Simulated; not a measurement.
Mn, dhcp: geometry optimisation

Method: DFT, PBEsol, plane waves (420 eV) with PAW, scalar-relativistic. The PAW files were generated under PBE, with cores re-solved for the functional.

k-point mesh 14×14×4, Fermi-Dirac smearing 0.05 eV, starting moments 3.00 ×4 μB. Cell and atoms relax.

Starting structure:

```yaml
crystal:
  lattice:
    - [2.5517868831, 0.0, 0.0]
    - [-1.2758934415, 2.2099122658, 0.0]
    - [0.0, 0.0, 8.3341359602]
  atoms:
    - { symbol: Mn, position: [0.0, 0.0, 0.0], spin: 3.0 }
    - { symbol: Mn, position: [0.0, 0.0, 0.5], spin: 3.0 }
    - { symbol: Mn, position: [0.3333333333, 0.6666666667, 0.25], spin: 3.0 }
    - { symbol: Mn, position: [0.6666666667, 0.3333333333, 0.75], spin: 3.0 }
hamiltonian:
  xc: pbesol
  pseudopotentials:
    kind: paw
    paw:
      Mn: "pseudopotentials/Mn.paw"
basis:
  ecutwfc: 420
  fft_grid_basis: typed
kpoints:
  mp_grid: { grid: [14, 14, 4], shift: [0, 0, 0] }
magnetization:
  spin_polarized: true
scf:
  occupations: { method: fermi_dirac, width: 0.05 }
relax:
  max_steps: 60
  f_tol: 0.01
  cell: {}
output:
  write_density: true
  write_potential: true
  elf: true
  volumetric_format: npy
```

**Question.** What cell does the relaxation end in?

**Answer.** P6_3/mmc with a = 2.454 Å, c = 7.917 Å (c/a = 3.226); 10.32 Å³ per atom against 11.75 at the start (-12.2 %).

**Question.** How much energy does the relaxation gain?

**Answer.** 137.3 meV per atom.

**Question.** Which magnetic state does it end in?

**Answer.** non-magnetic.

Run time: the PBEsol relaxation behind this (4 atoms in its input) needed 1.8 min of wall time on 2 threads (processor not recorded). The program was a development build.
